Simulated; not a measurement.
# Magnetic orders of a FeRe2Ge2P cell

Method: DFT PBE, scalar-relativistic, plane waves, PAW. Cutoff 420 eV, Γ-centred meshes of about 0.25 Å⁻¹ or finer for metals and 0.3 Å⁻¹ for insulators (2π included), Gaussian smearing. Collinear spin where magnetic atoms keep a moment.

The cell below was relaxed from parallel moments. Cell and atoms were then relaxed again from each of the other starts listed; signs follow the order of the atoms, and wave vectors are in units of this cell's reciprocal vectors.

```
CELL_PARAMETERS angstrom
3.28957 0.00000 0.00000
0.00000 3.28957 0.00000
0.00000 0.00000 7.83693
ATOMIC_POSITIONS crystal
Fe 0.00000 0.00000 0.00000
Re 0.50000 0.00000 0.74622
Re 0.00000 0.50000 0.25378
Ge 0.50000 0.00000 0.39972
Ge 0.00000 0.50000 0.60028
P 0.50000 0.50000 0.00000
```

A. opposed moments in the cell: ↑ ↑ ↓ · · ·
B. no spin polarisation
C. opposed moments in the cell: ↑ ↓ ↓ · · ·
D. parallel moments

Task: Rank the orders by energy.

Result: A, C and D end in one state (ferromagnetic moments up to 1.3 μB), which is lowest, 21 meV/atom under the next.

| start | ends with | ΔE (meV/atom) | largest site moment (μB) | net moment (μB/atom) | V (Å³/atom) | gap on mesh (eV) | group |
| --- | --- | --- | --- | --- | --- | --- | --- |
| A | ferromagnetic | 0 | 1.29 | 0.21 | 14.13 | 0.00 | P-4m2 |
| D | ferromagnetic | 0 | 1.29 | 0.21 | 14.13 | 0.00 | P-4m2 |
| C | ferromagnetic | 0 | 1.29 | 0.21 | 14.13 | 0.00 | P-4m2 |
| B | no moments | 21 | 0.00 | 0.00 | 14.07 | 0.00 | P-4m2 |

Only these collinear orders were computed (2 further starts didn't finish or ended in doubt).

These runs have no spin–orbit coupling, which can matter for Re.

Run times: 4 of the runs behind this (PBE cell relaxation; inputs of 6 atoms) took 2.7 to 7.4 min of wall time each, on one thread of Arm Neoverse V2. Launch command: `dft run input.yaml --threads 1 --pin off --max-ram 2560MiB --backend cpu --events-out ev --progress --plain --runs-dir out`. The hosts were shared, so the times are rough. The program was a development build.
